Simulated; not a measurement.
Method: DFT PBE, scalar-relativistic, plane waves, PAW, and for the lanthanide a 4f-in-core norm-conserving potential. Cutoff 770 eV, Γ-centred meshes of about 0.25 Å⁻¹ or finer for metals and 0.3 Å⁻¹ for insulators (2π included), Gaussian smearing. No spin polarisation.

These are static total energies at zero pressure.

Two forms of ErTl2Cl2 were relaxed alike.

A.

```cif
data_structure
_symmetry_space_group_name_H-M 'P4/mmm'
_symmetry_Int_Tables_number 123
_cell_length_a 3.2974
_cell_length_b 3.2974
_cell_length_c 15.4160
_cell_angle_alpha 90.000
_cell_angle_beta 90.000
_cell_angle_gamma 90.000
_cell_volume 167.62
loop_
_atom_site_label
_atom_site_type_symbol
_atom_site_symmetry_multiplicity
_atom_site_Wyckoff_symbol
_atom_site_fract_x
_atom_site_fract_y
_atom_site_fract_z
_atom_site_occupancy
Er1 Er 1 d 0.50000 0.50000 0.50000 1
Tl1 Tl 2 g 0.00000 0.00000 0.10636 1
Cl1 Cl 2 g 0.00000 0.00000 0.60227 1
```

B.

```cif
data_structure
_symmetry_space_group_name_H-M 'P4/mmm'
_symmetry_Int_Tables_number 123
_cell_length_a 5.1336
_cell_length_b 5.1336
_cell_length_c 6.5328
_cell_angle_alpha 90.000
_cell_angle_beta 90.000
_cell_angle_gamma 90.000
_cell_volume 172.17
loop_
_atom_site_label
_atom_site_type_symbol
_atom_site_symmetry_multiplicity
_atom_site_Wyckoff_symbol
_atom_site_fract_x
_atom_site_fract_y
_atom_site_fract_z
_atom_site_occupancy
Er1 Er 1 c 0.50000 0.50000 0.00000 1
Tl1 Tl 1 b 0.00000 0.00000 0.50000 1
Tl2 Tl 1 d 0.50000 0.50000 0.50000 1
Cl1 Cl 2 f 0.50000 0.00000 0.00000 1
```

Task: Which is lower in energy, and by how much?

Result: A is lower, by 51 meV/atom. A has space group P4/mmm (No. 123), 33.5 Å³/atom and no gap on its mesh; B has space group P4/mmm (No. 123), 34.4 Å³/atom and no gap. Counting Cl atoms around Er and Tl (those within 1.25 times the shortest such distance or 1.15 times the sum of covalent radii, 1.27 where that leaves under three; a plus sign parts nearer from farther groups; the shortest distance is added where it exceeds 1.18 times the sum of covalent radii), A has Er 8, Tl 1+4 from 4.5 Å and B has Er 4, Tl 8 from 4.2 Å. Both come from trial cells of a structure search, whose lowest cell (P-3m1, 31.0 Å³/atom) lies 53 meV/atom below the lower of the two.

Weakly bound directions are ill-defined at this level, which has no dispersion term (P4/mmm at 33.5 Å³/atom), and this can change margins and order among such cells. Spin–orbit coupling, which can matter for Tl, is left out. In P4/mmm at 33.5 Å³/atom, P4/mmm at 34.4 Å³/atom an odd number of valence electrons (the lanthanide is held trivalent, its 4f shell in the core) allows no gap without spin; another valence of the lanthanide, a larger cell or a magnetic state could open one. Cells relaxed within their symmetry can be saddle points. Some structure types and database cells were kept out of the candidates from the start, so a known form may be missing.

The lanthanide is trivalent by construction, without f bands, f moments or other valences.

Run times: 3 of the runs behind this (PBE cell relaxation; inputs of 5 atoms) needed 81 s to 5.9 min of wall time each, on one thread of Arm Neoverse V2. Launch command: `dft run input.yaml --threads 1 --pin off --max-ram 2816MiB --backend cpu --events-out ev --progress --plain --runs-dir out`. The hosts were shared, and the program was a development build.
